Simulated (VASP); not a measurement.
# Ir (Pm-3m) in VASP: a series of runs

The runs below take Ir through single point, with PBE.

Everything below comes from runs of VASP 6.6.1. Logs are shortened: lines on timing, memory, paths and dates and some standing lists are left out, and cuts for length are marked.

### 1 Starting point

It takes space group Pm-3m (No. 221, cubic). The conventional cell has a = 2.570 Å, b = 2.570 Å, c = 2.570 Å, α = 90.00°, β = 90.00°, γ = 90.00°. Around Ir (site symmetry m-3m) lie 6 Ir at 2.57 Å.

This isn't the form of Ir at room conditions, which is fcc.

### 2 Single point, PBE

File INCAR:

```
PREC = Accurate
ENCUT = 520
EDIFF = 1E-7
ISMEAR = 0
SIGMA = 0.05
LREAL = False
LASPH = True
NELM = 80
ALGO = Normal
ISIF = 2
LWAVE = False
LCHARG = True
GGA = PE
LELF = True
LVHAR = True
NBANDS = 10
```

File KPOINTS:

```
regular mesh
0
Gamma
  14 14 14
```

File POSCAR:

```
Ir
1.0
    2.5701608635      0.0000000000      0.0000000000
    0.0000000000      2.5701608635      0.0000000000
    0.0000000000      0.0000000000      2.5701608635
Ir
1
Direct
    0.0000000000      0.0000000000      0.0000000000
```

Potentials or basis: VASP PAW PBE potentials, release 64 (Ir).

The run is started by

```console
$ cat potpaw_PBE.64/Ir/POTCAR > POTCAR
$ mpirun -np 1 vasp_std > vasp.out
```

OUTCAR:

```text
PREC = Accurate
   ENCUT = 520
   EDIFF = 1E-7
   ISMEAR = 0
   LREAL = False
   LASPH = True
   NELM = 80
   ISIF = 2
   GGA = PE

 ion  position               nearest neighbor table
   1  0.000  0.000  0.000-

  LATTYP: Found a simple cubic cell.
 ALAT       =     2.5701608635

  Lattice vectors:

 A1 = (   2.5701608635,   0.0000000000,   0.0000000000)
 A2 = (   0.0000000000,   2.5701608635,   0.0000000000)
 A3 = (   0.0000000000,   0.0000000000,   2.5701608635)

Analysis of symmetry for initial positions (statically):
=====================================================================
 Subroutine PRICEL returns:
 Original cell was already a primitive cell.

 Routine SETGRP: Setting up the symmetry group for a
 simple cubic supercell.

 Subroutine GETGRP returns: Found 48 space group operations
 (whereof 48 operations were pure point group operations)
 out of a pool of 48 trial point group operations.

The static configuration has the point symmetry O_h .

Analysis of symmetry for dynamics (positions and initial velocities):
=====================================================================
 Subroutine PRICEL returns:
 Original cell was already a primitive cell.

 Routine SETGRP: Setting up the symmetry group for a
 simple cubic supercell.

 Subroutine GETGRP returns: Found 48 space group operations
 (whereof 48 operations were pure point group operations)
 out of a pool of 48 trial point group operations.

The dynamic configuration has the point symmetry O_h .

 Subroutine INISYM returns: Found 48 space group operations
 (whereof 48 operations are pure point group operations),
 and found     1 'primitive' translations

----------------------------------------------------------------------------------------

                                     Primitive cell

  volume of cell :      16.9778

  direct lattice vectors                    reciprocal lattice vectors
     2.570160863  0.000000000  0.000000000     0.389080705  0.000000000  0.000000000
     0.000000000  2.570160863  0.000000000     0.000000000  0.389080705  0.000000000
     0.000000000  0.000000000  2.570160863     0.000000000  0.000000000  0.389080705

  length of vectors
     2.570160863  2.570160863  2.570160863     0.389080705  0.389080705  0.389080705

  position of ions in fractional coordinates (direct lattice)
     0.000000000  0.000000000  0.000000000

  ion indices of the primitive-cell ions
   primitive index   ion index
                 1           1

----------------------------------------------------------------------------------------

 KPOINTS: regular mesh

Automatic generation of k-mesh.
 Grid dimensions read from file:
 generate k-points for:   14   14   14

 Generating k-lattice:

  Cartesian coordinates                     Fractional coordinates (reciprocal lattice)
     0.027791479  0.000000000  0.000000000     0.071428571  0.000000000  0.000000000
     0.000000000  0.027791479  0.000000000     0.000000000  0.071428571  0.000000000
     0.000000000  0.000000000  0.027791479     0.000000000  0.000000000  0.071428571

  Length of vectors
     0.027791479  0.027791479  0.027791479

  Shift w.r.t. Gamma in fractional coordinates (k-lattice)
     0.000000000  0.000000000  0.000000000

 Subroutine IBZKPT returns following result:
 ===========================================

 Found    120 irreducible k-points:

 Following reciprocal coordinates:
            Coordinates               Weight
  0.000000  0.000000  0.000000      1.000000
  0.071429  0.000000  0.000000      6.000000
  0.142857  0.000000  0.000000      6.000000
  0.214286  0.000000  0.000000      6.000000
  0.285714  0.000000  0.000000      6.000000
  0.357143  0.000000  0.000000      6.000000
[... 16 lines left out ...]
  0.285714  0.214286  0.000000     24.000000
  0.357143  0.214286  0.000000     24.000000
 [... further k-points ...]
   k-points           NKPTS =    120   k-points in BZ     NKDIM =    120   number of bands    NBANDS=     10
   number of dos      NEDOS =    301   number of ions     NIONS =      1
   total plane-waves  NPLWV =   8000
   dimension x,y,z NGX =    20 NGY =   20 NGZ =   20
   dimension x,y,z NGXF=    40 NGYF=   40 NGZF=   40
   ions per type =               1
   NGX,Y,Z   is equivalent  to a cutoff of  12.94, 12.94, 12.94 a.u.
   NGXF,Y,Z  is equivalent  to a cutoff of  25.87, 25.87, 25.87 a.u.
 SYSTEM =  unknown system
   PREC   = accura    normal or accurate (medium, high low for compatibility)
   ISTART =      0    job   : 0-new  1-cont  2-samecut
   ICHARG =      2    charge: 1-file 2-atom 10-const
   ISPIN  =      1    spin polarized calculation?
   LNONCOLLINEAR =      F non collinear calculations
   LSORBIT =      F    spin-orbit coupling
   LASPH  =      T    aspherical Exc in radial PAW
   ENCUT  =  520.0 eV  38.22 Ry    6.18 a.u.   4.78  4.78  4.78*2*pi/ulx,y,z
   NELM   =     80;   NELMIN=  2; NELMDL= -5     # of ELM steps
   EDIFF  = 0.1E-06   stopping-criterion for ELM
   LREAL  =      F    real-space projection
   EDIFFG = 0.1E-05   stopping-criterion for IOM
   NSW    =      0    number of steps for IOM
   IBRION =     -1    ionic relax: 0-MD 1-quasi-New 2-CG
   NFREE  =      0    steps in history (QN), initial steepest desc. (CG)
   ISIF   =      2    stress and relaxation
   ISYM   =      2    0-nonsym 1-usesym 2-fastsym
   POTIM  = 0.5000    time-step for ionic-motion
   TEBEG  =    0.0;   TEEND  =   0.0 temperature during run
   PSTRESS=    0.0 pullay stress
   NELECT =       9.0000    total number of electrons
   NUPDOWN=      -1.0000    fix difference up-down
   EMIN   =  10.00;   EMAX   =-10.00  energy-range for DOS
   EFERMI =   0.00;   METHOD = LEGACY
   ISMEAR =     0;   SIGMA  =   0.05  broadening in eV -4-tet -1-fermi 0-gaus
   EFERMI_NEDOS =   21; number of points for ismear=-14 and -15
   IALGO  =     38    algorithm
   IMIX   =      4    mixing-type and parameters
     AMIX     =   0.40;   BMIX     =  1.00
     AMIX_MAG =   1.60;   BMIX_MAG =  1.00
  volume/ion in A,a.u.               =      16.98       114.57
  Fermi-wavevector in a.u.,A,eV,Ry     =   1.324937  2.503769 23.884471  1.755459
  Thomas-Fermi vector in A             =   2.454435
   LORBIT       =      0    0 simple, 1 ext, 2 COOP (PROOUT), +10 PAW based schemes
   GGA     = PE    functional components
   LHFCALC =     F    Hartree Fock is set to
   AEXX    =    0.0000 exact exchange contribution
   IVDW    =     0    specifies the selected vdW correction
   LEPSILON=     F    determine dielectric tensor
   LRPA    =     F    only Hartree local field effects (RPA)
 non-spin polarized calculation
 Gauss-broadening in eV      SIGMA  =   0.05
  energy-cutoff  :      520.00
  volume of cell :       16.98
 maximum number of plane-waves:       480
 NGX is ok and might be reduce to    20
   NGX =  9   NGY =  9   NGZ =  9

 number of electron       9.0000000 magnetization

 Free energy of the ion-electron system (eV)
  ---------------------------------------------------
  ext. energy  EPLUGINS =         0.00000000
  ---------------------------------------------------
  free energy    TOTEN  =        -7.87034668 eV

  energy without entropy =       -7.86949001  energy(sigma->0) =       -7.86991834

 E-fermi :   7.4521     XC(G=0): -12.7498

 val. band max:        7.4425056151   @ k =   0.5000   0.0714   0.0000
 cond. band min:       7.5027242153   @ k =   0.2143   0.0000   0.0000
 fundamental gap:      0.0602186002
 Fermi energy:         7.4520848895

 k-point     1 :       0.0000    0.0000    0.0000
  band No.  band energies     occupation
      1      -1.6545      2.00000
      2       1.5066      2.00000
      3       1.5066      2.00000
      4       8.7240      0.00000
      5       8.7240      0.00000
      6       8.7240      0.00000
      7      23.0244      0.00000
      8      23.0244      0.00000
      9      23.0244      0.00000
     10      28.9491      0.00000

 k-point     2 :       0.0714    0.0000    0.0000
  band No.  band energies     occupation
      1      -1.4972      2.00000
      2       1.5394      2.00000
      3       1.6588      2.00000
      4       8.5514      0.00000
      5       8.5514      0.00000
      6       8.7372      0.00000
      7      22.0036      0.00000
      8      23.3203      0.00000
      9      23.3203      0.00000
     10      29.6095      0.00000

 k-point     3 :       0.1429    0.0000    0.0000
  band No.  band energies     occupation
      1      -1.0654      2.00000
      2       1.6327      2.00000
      3       2.1257      2.00000
      4       8.0972      0.00000
      5       8.0972      0.00000
      6       8.7744      0.00000
      7      20.0172      0.00000
      8      24.1337      0.00000
      9      24.1337      0.00000
     10      28.9735      0.00000

 k-point     4 :       0.2143    0.0000    0.0000
  band No.  band energies     occupation
      1      -0.4655      2.00000
      2       1.7711      2.00000
      3       2.9198      2.00000
      4       7.5027      0.15206
      5       7.5027      0.15206
      6       8.8285      0.00000
      7      17.9647      0.00000
      8      25.2929      0.00000
      9      25.2929      0.00000
     10      27.2635      0.00000
[... 222 lines left out ...]
 k-point    22 :       0.2143    0.2143    0.0000
  band No.  band energies     occupation
      1       0.6659      2.00000
      2       2.6729      2.00000
      3       3.6210      2.00000
      4       6.2747      2.00000
      5       7.5331      0.02187
      6       7.7863      0.00000
      7      19.5677      0.00000
      8      19.9418      0.00000
      9      27.4295      0.00000
     10      27.6664      0.00000

 k-point    23 :       0.2857    0.2143    0.0000
  band No.  band energies     occupation
      1       1.1898      2.00000
      2       2.9245      2.00000
      3       4.2894      2.00000
      4       6.1612      2.00000
      5       7.0628      2.00000
      6       7.7709      0.00000
      7      17.6572      0.00000
      8      20.8329      0.00000
      9      26.7389      0.00000
     10      29.0432      0.00000

 k-point    24 :       0.3571    0.2143    0.0000
  band No.  band energies     occupation
      1       1.6375      2.00000
      2       3.0414      2.00000
      3       4.3454      2.00000
      4       6.5996      2.00000
      5       7.1856      2.00000
      6       7.8392      0.00000
      7      15.7842      0.00000
      8      21.9247      0.00000
      9      25.9323      0.00000
     10      29.8180      0.00000

 [... further k-points ...]

------------------------ aborting loop because EDIFF is reached ----------------------------------------

  FORCE on cell =-STRESS in cart. coord.  units (eV):
  Direction    XX          YY          ZZ          XY          YZ          ZX
  --------------------------------------------------------------------------------------
  -------------------------------------------------------------------------------------
  Total        0.0067260      0.0067260      0.0067260     -0.0000000     -0.0000000      0.0000000
  in kB        0.6347254      0.6347254      0.6347254     -0.0000000     -0.0000000      0.0000000
  external PRESSURE =       0.6347254 kB  Pullay stress =       0.0000000 kB

 VOLUME and BASIS-vectors are now :
 -----------------------------------------------------------------------------
  energy-cutoff  :      520.00
  volume of cell :       16.98
      direct lattice vectors                 reciprocal lattice vectors
     2.570160863  0.000000000  0.000000000     0.389080705  0.000000000  0.000000000
     0.000000000  2.570160863  0.000000000     0.000000000  0.389080705  0.000000000
     0.000000000  0.000000000  2.570160863     0.000000000  0.000000000  0.389080705

 POSITION                                       TOTAL-FORCE (eV/Angst)
 -----------------------------------------------------------------------------------
      0.00000      0.00000      0.00000         0.000000      0.000000      0.000000
 -----------------------------------------------------------------------------------
    total drift:                               -0.000000      0.000000     -0.000000

  FREE ENERGIE OF THE ION-ELECTRON SYSTEM (eV)
  ---------------------------------------------------
  free  energy   TOTEN  =        -7.8703466786 eV

  energy  without entropy=       -7.8694900069  energy(sigma->0) =       -7.86991834
```

Run time: 11 s. Hardware: 1 thread of AMD EPYC 9R45 (Zen 5), shared host; peak memory 0.1 GiB.

What came out:

```
Free energy            : -7.8703 eV
Pressure               : 0.1 GPa
Band gap on the k mesh : none (metal or under the smearing width)
```

(Part 1 of 2 ends here.)
